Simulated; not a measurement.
Theory: DFT PBE, scalar-relativistic, plane waves, PAW. Cutoff 420 eV, Γ-centred meshes of about 0.25 Å⁻¹ or finer for metals and 0.3 Å⁻¹ for insulators (2π included), Gaussian smearing. No spin polarisation.

These are static total energies at zero pressure.

Two forms of Ge3Bi2 were relaxed alike.

A.

```yaml
crystal:
  lattice:
    - [6.44743, 0.00000, 0.00000]
    - [0.00000, 6.44743, 0.00000]
    - [0.00000, 0.00000, 6.44743]
  atoms:
    - { symbol: Ge, position: [0.19436, 0.50000, 0.50000] }
    - { symbol: Ge, position: [0.80564, 0.50000, 0.50000] }
    - { symbol: Ge, position: [0.50000, 0.19436, 0.50000] }
    - { symbol: Ge, position: [0.50000, 0.80564, 0.50000] }
    - { symbol: Ge, position: [0.50000, 0.50000, 0.19436] }
    - { symbol: Ge, position: [0.50000, 0.50000, 0.80564] }
    - { symbol: Bi, position: [0.50000, 0.00000, 0.00000] }
    - { symbol: Bi, position: [0.00000, 0.50000, 0.00000] }
    - { symbol: Bi, position: [0.00000, 0.00000, 0.50000] }
    - { symbol: Bi, position: [0.00000, 0.00000, 0.00000] }
```

B.

```yaml
crystal:
  lattice:
    - [4.32234, 0.00000, 0.00000]
    - [0.00000, 4.32234, 0.00000]
    - [0.00000, 0.00000, 7.12710]
  atoms:
    - { symbol: Ge, position: [0.00000, 0.00000, 0.00000] }
    - { symbol: Ge, position: [0.50000, 0.00000, 0.76437] }
    - { symbol: Ge, position: [0.00000, 0.50000, 0.23563] }
    - { symbol: Bi, position: [0.50000, 0.00000, 0.33974] }
    - { symbol: Bi, position: [0.00000, 0.50000, 0.66026] }
```

**Question.** Which is lower in energy, and by how much?

**Answer.** B is lower, by 52 meV/atom. A has space group Pm-3m (No. 221), 26.8 Å³/atom and no gap on its mesh; B has space group P-4m2 (No. 115), 26.6 Å³/atom and no gap. Counting Ge atoms around Bi (those within 1.25 times the shortest such distance or 1.15 times the sum of covalent radii; the shortest distance is added where it is long for a bond; a slash parts the counts of unlike sites), A has Bi 8 from 3.5 Å/24 from 4.7 Å and B has Bi 7. A holds Ge–Ge pairs (shortest 2.51 Å); in B the shortest Ge–Ge distance is 2.74 Å, near bonding range too. Even the lower one lies +0.25 eV/atom against the reference forms of the elements (uncorrected), so neither is stable at this level. In A, Ge has 1 Ge at 2.51 Å, 4 Ge at 2.79 Å and 4 Bi at 3.46 Å; Bi on a site of symmetry 4/mmm has 2 Bi at 3.22 Å and 8 Ge at 3.46 Å; Bi on a site of symmetry m-3m is surrounded by 6 Bi at 3.22 Å. In B, Ge on a site of symmetry -4m2 is surrounded by 4 Ge at 2.74 Å and 4 Bi at 3.25 Å; Ge on a site of symmetry 2mm has 2 Ge at 2.74 Å and 5 Bi at 3.03–3.15 Å; Bi is surrounded by 7 Ge at 3.03–3.25 Å. Both come from trial cells of a structure search, whose lowest cell (anti-tetradymite type, R-3m, 25.6 Å³/atom) lies 46 meV/atom below the lower of the two.

Spin–orbit coupling, which can matter for Bi, is left out. Cells relaxed within their symmetry can be saddle points. Some types were kept out of the candidates beforehand, so the set may lack a known form.

Time and hardware: 3 of the runs behind this (PBE cell relaxation; inputs of 5 to 10 atoms) took 3.6 to 13 min of wall time each, on one thread of Arm Neoverse N1. Launch command: `dft run input.yaml --threads 1 --pin off --max-ram 2560MiB --backend cpu --events-out ev --progress --plain --runs-dir out`. The hosts were shared with other jobs. The program was a development build.
